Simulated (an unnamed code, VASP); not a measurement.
## HfS2 in VASP and in the unnamed code

File INCAR:

```
ALGO = Normal
DIPOL = 0.5 0.5 0.379
EDIFF = 1E-6
ENCUT = 520
GGA = PE
IDIPOL = 3
ISIF = 2
ISMEAR = 1
IVDW = 12
LASPH = T
LCHARG = F
LDIPOL = T
LREAL = F
LWAVE = F
NBANDS = 31
NELM = 100
PREC = Accurate
SIGMA = 0.05
```

The input KPOINTS:

```
k-points
0
Gamma
  9 9 1
```

Contents of POSCAR:

```
HfS2
1.0
    3.6183568461      0.0000000000      0.0000000000
   -1.8091784231      3.1335889487      0.0000000000
    0.0000000000      0.0000000000     23.3218295060
Hf S
2 4
Direct
    0.0000000000      0.0000000000      0.2553445524
    0.0000000000      1.0000000000      0.5034833567
    0.3333333333      0.6666666667      0.3175984136
    0.6666666667      0.3333333333      0.1929522724
    0.3333333333      1.6666666667      0.5658695424
    0.6666666667      1.3333333333      0.4412298391
```

Input for the unnamed code:

```yaml
crystal:
  lattice:
    - [3.6183568461, 0.0, 0.0]
    - [-1.8091784231, 3.1335889487, 0.0]
    - [0.0, 0.0, 23.321829506]
  atoms:
    - { symbol: Hf, position: [0.0, 0.0, 0.2553445524] }
    - { symbol: S, position: [0.3333333333, 0.6666666667, 0.3175984136] }
    - { symbol: S, position: [0.6666666667, 0.3333333333, 0.1929522724] }
    - { symbol: Hf, position: [0.0, 1.0, 0.5034833567] }
    - { symbol: S, position: [0.3333333333, 1.6666666667, 0.5658695424] }
    - { symbol: S, position: [0.6666666667, 1.3333333333, 0.4412298391] }
basis:
  ecutwfc: 420
kpoints:
  mp_grid: { grid: [9, 9, 1] }
hamiltonian:
  xc: pbe
  dispersion: d3bj
scf:
  occupations: { method: cold, width: 0.01 }
output:
  forces: true
  eigenvalues: true
efield:
  axis: 3
  dipole_correction: true
  ramp_width: 0.04
```

The cell was built by a generator and needn't be a form met in nature.

Alike in both runs: task single point; functional PBE; dispersion D3(BJ); k mesh 9 × 9 × 1; no spin polarisation.

|  | VASP | unnamed code |
| --- | --- | --- |
| version | VASP 6.6.1 | unnamed code |
| potentials or method | VASP PAW PBE potentials, release 64 (Hf_pv, S) | scalar-relativistic, plane waves, PAW |
| plane-wave cutoff (eV) | 520 | 420 |
| occupations | methfessel-paxton of order 1, width 0.05 eV | cold, width 0.01 eV |
| valence electrons in the cell | 44 | 76 |

```tsv
	VASP	unnamed code	unnamed code less VASP
gap on the k mesh at the Fermi level (eV)	1.19	1.17	-0.017
rms of the force components (eV/Å)	0.032	0.001	-0.0313
```

The two sets of potentials don't hold the same shells in valence.

Caveats: spin-orbit coupling is left out, which moves the levels of the heavy elements. A hybrid or GW would open this gap; PBE tends to underestimate it.

Run times:

- unnamed code: 4.4 s of wall time on 4 threads of an Arm Neoverse V1, started by `dft run input.yaml --threads 4 --pin off --max-ram 12288MiB --backend cpu --events-out ev --progress --plain --runs-dir out`.

Each run was timed once on a host shared with other jobs, which can slow it. A time includes anything else that the run computed. The unnamed code was a development build. These times show the scale of the cost.
